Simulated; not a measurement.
# TaSe2: the cost of one run

Method: DFT PBE, scalar-relativistic, plane waves, PAW.

1 further run of the same task is left out (it didn't finish).

### 1 The structure to begin with

Symmetry: P-6m2, No. 187, hexagonal system. Conventional cell: a = 3.571 Å, b = 3.571 Å, c = 6.999 Å, α = 90.00°, β = 90.00°, γ = 120.00°. Around Ta (site symmetry -6m2) lie 6 Se at 2.70 Å. Se (site symmetry 3m) is surrounded by 3 Ta at 2.70 Å.

Coordinates:

```xyz
3
Lattice="3.5707 0.0000 0.0000 -1.7853 3.0923 0.0000 0.0000 0.0000 6.9985" Properties=species:S:1:pos:R:3 pbc="T T T"
Ta    0.0000    0.0000    0.0000
Se    0.0000    2.0615    1.7496
Se    0.0000    2.0615    5.2489
```

Recipe of the guess: ordered vacancies on the cation sites of tungsten carbide (P-6m2, No. 187). The dimensions are guesses.

### 2 Probe: one point on a coarse mesh

File input.yaml:

```yaml
crystal:
  lattice:
    - [3.57067371, 0.0, 0.0]
    - [-1.78533686, 3.09229414, 0.0]
    - [0.0, 0.0, 6.99852048]
  atoms:
    - { symbol: Ta, position: [0.0, 0.0, 0.0] }
    - { symbol: Se, position: [0.33333333, 0.66666667, 0.25] }
    - { symbol: Se, position: [0.33333333, 0.66666667, 0.75] }
basis:
  ecutwfc: 420
kpoints:
  mp_grid: { grid: [6, 6, 4] }
hamiltonian:
  xc: pbe
scf:
  occupations: { method: gaussian, width: 0.1 }
  lower_state_search: "off"
output:
  forces: true
  stress: true
  eigenvalues: true
```

Command:

```console
> dft run input.yaml --threads 1 --pin off --max-ram 2048MiB --backend cpu --events-out ev --progress --plain --runs-dir out
```

What time and memory should one allow on 1 thread of Arm Neoverse V1, shared host?

About 3.8 s, with a peak of 0.31 GiB.
